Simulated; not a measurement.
Input

```yaml
crystal:
  lattice:
    - [6.6892978819, 0.0, 0.0]
    - [0.0, 6.6892978819, 0.0]
    - [0.0, 0.0, 6.6892978819]
  atoms:
    - { symbol: La, position: [0.0, 0.0, 0.0] }
    - { symbol: La, position: [0.5, 0.5, 0.5] }
    - { symbol: La, position: [0.25, 0.0, 0.5] }
    - { symbol: La, position: [0.75, 0.0, 0.5] }
    - { symbol: La, position: [0.5, 0.25, 0.0] }
    - { symbol: La, position: [0.5, 0.75, 0.0] }
    - { symbol: La, position: [0.0, 0.5, 0.25] }
    - { symbol: La, position: [0.0, 0.5, 0.75] }
hamiltonian:
  xc: revpbe
  pseudopotentials:
    kind: paw
    paw:
      La: "pseudopotentials/La.paw"
basis:
  ecutwfc: 420
  fft_grid_basis: typed
kpoints:
  mp_grid: { grid: [4, 4, 4], shift: [0, 0, 0] }
magnetization:
  spin_polarized: false
scf:
  occupations: { method: fermi_dirac, width: 0.1 }
relax:
  max_steps: 60
  f_tol: 0.01
  cell: {}
output:
  write_density: true
  write_potential: true
  elf: true
  volumetric_format: npy
```

Terminal output

```
Engine: dft, aarch64-unknown-linux-gnu
Pseudopotentials: kind: paw
Pseudopotential: La, paw, valence charge 11, recommended cutoff 420 eV (normal) 
Functional definition: revPBE
  parameter kappa = 1.245
  parameter beta = 0.06672455060314922
  exchange = pbe_x(kappa = kappa, mu = beta*pi^2/3)
  correlation = pbe_c(beta = beta)
Crystal: 8 atoms, lattice volume = 299.324 Å³
Basis set: ecut = 420 eV, 5743 PW (Γ), exchange–correlation on 90×90×90 points (8 copies of the dense FFT grid, shifted against one another)
Bands: 53, of which v1, the nominal top of the filled ones, is band 44 counted from 1 (43 counted from 0)
Symmetry: 48 space group operations
Space group: Pm-3n (ITA 223), of the structure as read, at distance tolerance 6.7e-5 Å
k-points: 10 of 64
Non-local potential: La, projectors of the file, l = 0: 3, l = 1: 2, l = 2: 2, l = 3: 3
PAW form: soft (Blöchl's): semilocal exchange-correlation on the pseudo side does not see the compensation charge
PAW frozen core: La, regenerated for the run's functional, and the local potential with it (the file was generated under x = pbe(κ = 0.804, μ = 0.2195149727645171), c = pbe(β = 0.06672455060314922))
PAW one-centre angular grid: La, 590 points (default); XC on 64 Gauss nodes
Initial density: superposition of atomic densities (neutral atoms: chi_scale 0, normalization atom), corrected by the library's trained network
Initial wavefunctions: pseudopotential atomic-orbital guess
Functional: x = revpbe(κ = 1.245, μ = 0.2195149727645171), c = pbe(β = 0.06672455060314922)
SCF iter   1: F=—  HF=-50054.987912 eV  |F-HF|=—  |Δ(HF+E_count)|=         —  Δρ=3.52e-3  dr2=4.05e-2  ethr=1.77e-3  ⟨swp⟩=6.8  Hψ=2426  notcnv=0
SCF iter   2: F=—  HF=-50054.989300 eV  |F-HF|=—  |Δ(HF+E_count)|=   1.39e-3  Δρ=2.12e-3  dr2=1.36e-2  ethr=4.60e-5  ⟨swp⟩=2.1  Hψ=961  notcnv=0
SCF iter   3: F=—  HF=-50054.991455 eV  |F-HF|=—  |Δ(HF+E_count)|=   2.16e-3  Δρ=4.10e-4  dr2=9.17e-4  ethr=1.55e-5  ⟨swp⟩=2.1  Hψ=854  notcnv=0
SCF iter   4: F=—  HF=-50054.991410 eV  |F-HF|=—  |Δ(HF+E_count)|=   4.55e-5  Δρ=1.49e-4  dr2=5.52e-5  ethr=1.04e-6  ⟨swp⟩=2.2  Hψ=760  notcnv=0
SCF iter   5: F=—  HF=-50054.991360 eV  |F-HF|=—  |Δ(HF+E_count)|=   5.00e-5  Δρ=2.56e-5  dr2=1.22e-6  ethr=6.27e-8  ⟨swp⟩=2.2  Hψ=1025  notcnv=0
SCF iter   6: F=—  HF=-50054.991361 eV  |F-HF|=—  |Δ(HF+E_count)|=   1.05e-6  Δρ=7.03e-6  dr2=1.38e-7  ethr=1.14e-10  ⟨swp⟩=10.5  Hψ=4966  notcnv=0
SCF iter   7: F=-50054.991361 eV  HF=-50054.991361 eV  |F-HF|=2.82e-9  |Δ(HF+E_count)|=   9.72e-8  Δρ=1.80e-6  dr2=9.60e-9  ethr=1.14e-10  ⟨swp⟩=9.0  Hψ=4131  notcnv=0
SCF 1 converged in 7 iterations: F = -50054.991361 eV  dr2 = 9.60e-9
...
  E_smearing   = -0.576594  (= −TS)
  E_closure    = -0.000000  (closes the sum)
  Σ components = -50055.003917   (vs F -50055.003917, Δ=0.00e0)
--- Forces (eV/Å), atoms counted from 1 ---
  atom   1  La     0.00000000    -0.00000000     0.00000000
  atom   2  La    -0.00000000    -0.00000000     0.00000000
  atom   3  La    -0.00000000     0.00000000     0.00000000
  atom   4  La    -0.00000000    -0.00000000    -0.00000000
  atom   5  La    -0.00000000     0.00000000     0.00000000
  atom   6  La     0.00000000    -0.00000000    -0.00000000
  atom   7  La    -0.00000000    -0.00000000     0.00000000
  atom   8  La     0.00000000     0.00000000    -0.00000000
  max |Σ_I F_I| component: 1.45e-18 eV/Å
--- Stress (GPa, compression-positive) ---
        0.003127       0.000000       0.000000
        0.000000       0.003127      -0.000000
        0.000000      -0.000000       0.003127
  P = ⅓ Tr σ = 0.0031 GPa (0.031 kbar)
--- Band table (eV; the first three rows and the last of 10) ---
  k-point 0: bands = ["-22.1974", "-22.0789", "-22.0789", "-22.0128", "-21.9534", "-21.8967", "-21.8967", "-21.8967", "-6.6766", "-6.6766", "-6.5182", "-6.3422", "-6.3422", "-6.3422", "-6.0382", "-6.0382", "-6.0382", "-5.6668", "-5.6668", "-5.6668", "-5.5426", "-5.5426", "-5.5426", "-5.4420", "-5.4420", "-5.4420", "-5.3748", "-5.3748", "-5.3748", "-4.9506", "-4.9506", "-4.9506", "7.5106", "9.2472", "9.2472", "9.7155", "9.7155", "9.7155", "9.8519", "10.3263", "10.3263", "10.3263", "10.4127", "10.5067", "10.9284", "10.9284", "10.9284", "11.2776", "11.2776", "11.4190", "11.4190", "11.4190", "11.6398"]
  k-point 1: bands = ["-22.1757", "-22.0885", "-22.0599", "-22.0157", "-21.9599", "-21.9207", "-21.8966", "-21.8966", "-6.6942", "-6.6311", "-6.3959", "-6.3269", "-6.3269", "-6.2030", "-6.0924", "-6.0924", "-5.9176", "-5.6522", "-5.6522", "-5.6489", "-5.5766", "-5.5766", "-5.5611", "-5.5343", "-5.5009", "-5.3843", "-5.3843", "-5.3644", "-5.3644", "-5.2229", "-4.9548", "-4.9548", "7.8745", "9.0458", "9.3748", "9.5392", "9.7793", "9.7793", "10.0887", "10.0887", "10.1676", "10.3363", "10.3478", "10.4494", "10.6576", "10.9592", "10.9592", "11.0015", "11.3656", "11.3656", "11.5549", "11.6385", "11.6981"]
  k-point 2: bands = ["-22.1272", "-22.1272", "-22.0232", "-22.0232", "-21.9611", "-21.9611", "-21.8966", "-21.8966", "-6.6807", "-6.6807", "-6.3128", "-6.3128", "-6.1307", "-6.1307", "-5.9211", "-5.9211", "-5.8205", "-5.8205", "-5.7002", "-5.7002", "-5.6671", "-5.6671", "-5.6053", "-5.6053", "-5.5389", "-5.5389", "-5.3607", "-5.3607", "-5.3437", "-5.3437", "-4.9591", "-4.9591", "8.7108", "8.7108", "9.1722", "9.1722", "9.7107", "9.7107", "10.0468", "10.0468", "10.3045", "10.3045", "10.3734", "10.3734", "11.0317", "11.0317", "11.0714", "11.0714", "11.3764", "11.3764", "11.5219", "11.5219", "11.6816"]
  k-point 9: bands = ["-22.0133", "-22.0133", "-21.9999", "-21.9999", "-21.9999", "-21.9999", "-21.9999", "-21.9999", "-6.1551", "-6.1551", "-6.1551", "-6.1551", "-6.1551", "-6.1551", "-5.9534", "-5.9534", "-5.6753", "-5.6753", "-5.6753", "-5.6753", "-5.6753", "-5.6753", "-5.6040", "-5.6040", "-5.6040", "-5.6040", "-5.5086", "-5.5086", "-5.5086", "-5.5086", "-5.5086", "-5.5086", "9.5401", "9.5401", "9.5401", "9.5401", "9.5401", "9.5401", "10.2128", "10.2128", "10.2926", "10.2926", "10.2926", "10.2926", "10.8569", "10.8569", "10.8569", "10.8569", "10.8569", "10.8569", "11.8430", "11.8430", "11.8430"]
--- Relaxed structure (3 steps of the walk, 3 accepted, 1 SCFs on fresh bases) ---
  F+E_penalty+E_count = -50055.00391674 eV   max|allowed force component| = 1.897e-17 eV/Å   (the final SCF, on the basis selected at the relaxed cell)
  cell:  # Å, volume = 306.4211 Å³
    - [6.741753691000183, 5.7777898331617076e-34, 2.5679065925163143e-34]
    - [3.209883240645393e-34, 6.741753691000183, 6.419766481290786e-35]
    - [-5.7777898331617076e-34, 6.419766481290786e-35, 6.741753691000183]
  atoms:
    - { symbol: La, position: [-8.714683794201279e-35, -3.9526997797541426e-36, 3.074061713715136e-36] }
    - { symbol: La, position: [0.5, 0.5, 0.5] }
    - { symbol: La, position: [0.25, 1.0536627687939772e-35, 0.5] }
    - { symbol: La, position: [0.75, 8.13736000894258e-36, 0.5] }
    - { symbol: La, position: [0.5, 0.25, -4.573604013088372e-36] }
    - { symbol: La, position: [0.5, 0.75, -2.316792852531652e-35] }
    - { symbol: La, position: [6.775588158324263e-35, 0.5, 0.25] }
    - { symbol: La, position: [1.677144340455255e-35, 0.5, 0.75] }
```

Command:

```sh
dft run input.yaml --threads 4 --pin off --max-ram 8192MiB --backend cpu --events-out ev --progress --plain --runs-dir out
```

On 4 threads of Arm Neoverse V1 (shared host) this took about 17 s of wall time and 65 s of CPU time, with 0.9 GiB at the peak.
